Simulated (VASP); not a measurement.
## CSO: relaxation of cell and atoms with r2SCAN

Crystal: CSO.

```
C O S
1.0
     2.32350   -2.62450    0.00000
     2.32350    2.62450    0.00000
    -0.61729    0.00000    3.46545
C O S
1 1 1
Cartesian
  3.0844 0.0000 0.9980
  4.2151 0.0000 0.4159
  1.8319 0.0000 1.8991
```

The cell comes from a database or a generator and needn't be the stable form of this composition.

```yaml
Program: VASP 6.6.1
Task: relaxation of cell and atoms
Functional: r2SCAN
Potentials_or_basis: VASP PAW PBE potentials, release 64 (C, O, S)
Cutoff: 600 eV
k_mesh: 8 × 8 × 8
Occupations: gaussian, width 0.03 eV
Spin: no spin polarisation
Target_pressure: 20 GPa
Further_INCAR_settings: ALGO = Normal; EDIFF = 1e-06; IBRION = 2; EDIFFG = -0.01; NSW = 90; ISIF = 3
Target_pressure: 20 GPa
```

- Relaxed volume: 12.24 Å³/atom
- Relaxed cell: a = 3.337 Å, b = 3.337 Å, c = 3.337 Å, α = 85.14°, β = 85.14°, γ = 94.93°
- Space group after relaxing (to 0.05 Å): R3m (No. 160)
- Energy change on relaxing (the enthalpy is what falls): -148.5 meV/atom
- Ionic steps: 83
- Pressure after relaxing: 20.0 GPa
- Largest force after relaxing: 0.009 eV/Å
- Band gap on the k mesh: 3.52 eV, indirect (least direct gap 3.56 eV)

Forces on the atoms (eV/Å):
```
C    0.000  0.000 -0.009
O   -0.006  0.000  0.003
S    0.006  0.000  0.006
```

Stress tensor (GPa, compression positive):
```
19.88  0.00  0.04
 0.00 20.02  0.00
 0.04  0.00 19.99
```

The path:
```
step  energy change (eV)  largest force (eV/Å)  pressure (GPa)  volume (Å³)
   1              0.0000                6.4751            0.63        42.26
   4              1.1333               10.6502           -1.94        41.96
   7              0.0705                7.4134           32.80        38.76
  10              0.1310                9.3831           28.47        39.00
  13              0.4260                6.2619           -7.83        41.11
  16             -0.3884                2.2412           16.05        39.10
  19             -0.4255                2.4326           18.35        38.56
  22             -0.3697                2.5291           26.30        37.46
  25             -0.4032                1.0175           20.43        37.18
  28             -0.4298                1.1738           18.38        37.21
  31             -0.4318                0.7129           21.52        36.75
  34             -0.4519                0.2094           19.51        36.87
  37             -0.4454                0.5434           19.73        36.78
  40             -0.4342                0.1739           19.80        36.67
  43             -0.4288                0.2234           21.00        36.62
  46             -0.4360                0.1110           20.37        36.67
  49             -0.4473                0.1516           20.04        36.75
  52             -0.4492                0.0607           19.97        36.77
  55             -0.4476                0.0736           19.87        36.75
  58             -0.4434                0.0437           20.06        36.72
  61             -0.4430                0.0322           20.07        36.71
  64             -0.4434                0.0482           20.03        36.72
  67             -0.4447                0.0837           20.20        36.73
  70             -0.4467                0.0098           19.92        36.74
  73             -0.4462                0.0106           19.98        36.74
  76             -0.4456                0.0323           20.03        36.73
  79             -0.4457                0.0134           20.01        36.73
  82             -0.4458                0.0110           19.96        36.73
  83             -0.4456                0.0091           19.96        36.73
```

Final structure:
```
CELL_PARAMETERS angstrom
2.23102 -2.45896 0.33397
2.23102 2.45896 0.33397
-0.07675 0.00000 3.33643
ATOMIC_POSITIONS crystal
C 0.72008 0.72008 0.29615
O 0.94189 0.94189 0.07429
S 0.43003 0.43003 0.58556
```

Levels at points of the mesh, in eV from the valence-band top:
| k point | band 6 | band 7 | band 8 | band 9 | band 10 | band 11 |
| --- | --- | --- | --- | --- | --- | --- |
| (0.00, 0.00, 0.00) | -4.00 | -0.79 | -0.78 | 3.52 | 3.53 | 7.87 |
| (0.50, 0.00, 0.00) | -4.70 | -2.02 | 0.00 | 3.56 | 6.13 | 9.83 |
| (0.50, 0.50, 0.00) | -4.79 | -0.58 | -0.45 | 3.86 | 5.63 | 7.22 |
| (0.00, 0.00, 0.50) | -4.70 | -2.03 | 0.00 | 3.56 | 6.13 | 9.83 |
| (0.50, 0.00, 0.50) | -4.79 | -0.58 | -0.44 | 3.87 | 5.62 | 7.22 |
| (0.50, 0.50, 0.50) | -6.13 | -2.59 | -2.59 | 6.71 | 6.71 | 7.31 |

Wall time 48 min on 2 MPI ranks on Intel(R) Xeon(R) 6975P-C (Granite Rapids), on a shared host, peak memory 0.25 GiB a rank.

Caveat: the cell is relaxed towards a set pressure, so the enthalpy falls and the energy may rise; the PAW data sets were made with another functional, which shifts forces and pressure a little. r2SCAN opens gaps a little over a GGA but as a rule still falls short of measured ones.
